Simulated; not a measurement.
**HfMg₂O₄ (Imma) at 2 levels of theory**

One geometry, relaxed with PBE; plane waves with PAW potentials, scalar-relativistic. No spin polarisation. Gaps are the least over mesh and band path; pressure is positive in compression.

```
CELL_PARAMETERS angstrom
-3.05097 3.15682 4.37522
3.05097 -3.15682 4.37522
3.05097 3.15682 -4.37522
ATOMIC_POSITIONS crystal
Mg 0.61450 0.86450 0.75000
Mg 0.38550 0.13550 0.25000
Mg 0.00000 0.50000 0.00000
Mg 0.00000 0.00000 0.50000
Hf 0.50000 0.50000 0.00000
Hf 0.00000 0.50000 0.50000
O 0.75296 0.73392 0.48096
O 0.75296 0.27199 0.01904
O 0.21937 0.73666 0.48272
O 0.75394 0.73666 0.01728
O 0.78063 0.26334 0.51728
O 0.24606 0.26334 0.98272
O 0.24704 0.72801 0.98096
O 0.24704 0.26608 0.51904
```

| level | cutoff (eV) | k mesh | gap (eV) | pressure (GPa) |
| --- | --- | --- | --- | --- |
| PBE | 420 | 6×6×6 | 4.27 | 0.0 |

Question: What comes out on the same cell with r2SCAN?

Answer:
| level | cutoff (eV) | k mesh | gap (eV) | pressure (GPa) |
| --- | --- | --- | --- | --- |
| r2SCAN | 500 | 6×6×6 | 4.79 | -4.5 |

Spin-orbit coupling matters for the bands of heavy elements and is left out.

The cell was found from a proposed guess, not taken from experiment.

Wall times with 14 atoms in the input, where recorded: PBE cell relaxation (2 runs), 40 s to 5.2 min each; PBE single point, 3.6 min; r2SCAN single point, 5.2 min. They ran on one thread of Intel Xeon at 2.7 GHz. The times give a sense of scale, and aren't a controlled comparison. The hosts were shared, so the times are rough. The program was a development build.
